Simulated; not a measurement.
## Relaxing P2W in the CdI2 type

First guess:

```yaml
crystal:
  lattice:
    - [3.51574, 0.00000, 0.00000]
    - [-1.75787, 3.04472, 0.00000]
    - [0.00000, 0.00000, 5.62518]
  atoms:
    - { symbol: W, position: [0.00000, 0.00000, 0.00000] }
    - { symbol: P, position: [0.33333, 0.66667, 0.25000] }
    - { symbol: P, position: [0.66667, 0.33333, 0.75000] }
```

The calculation used DFT, PBE, PAW with the program's default frozen-core files, scalar-relativistic.

Cell and atoms relax within the symmetry of the start on a 12×12×7 k mesh with 0.03 eV Fermi–Dirac smearing.

The start is built from a prototype, known or not as a phase of this compound; the cutoff is 420 eV.

No spin–orbit coupling, which matters for the heavy atoms here.

Task: What is the pressure of the first guess?

Result: -6.98 GPa.

Task: What does it relax to?

Result: a = 3.136 Å, b = 3.136 Å, c = 5.236 Å, α = 90.00°, β = 90.00°, γ = 120.00° (conventional cell), 14.86 Å³ per atom:
Space group P-3m1 (No. 164). a = 3.136 Å, b = 3.136 Å, c = 5.236 Å, α = 90.00°, β = 90.00°, γ = 120.00°
```csv
atom,site,symmetry,x,y,z
W,1a,-3m.,0.0000,0.0000,0.0000
P,2d,3m.,0.3333,0.6667,0.3207
```

Task: How much energy does the relaxation release?

Result: 353 meV/atom.

Timing: the run behind this (3 atoms in its input) took 30 s on one thread (processor not recorded). Launch command: `dft run input.yaml --threads 1 --pin off --max-ram 3072MiB --backend cpu --events-out ev --progress --plain --runs-dir out`. The program was a development build.
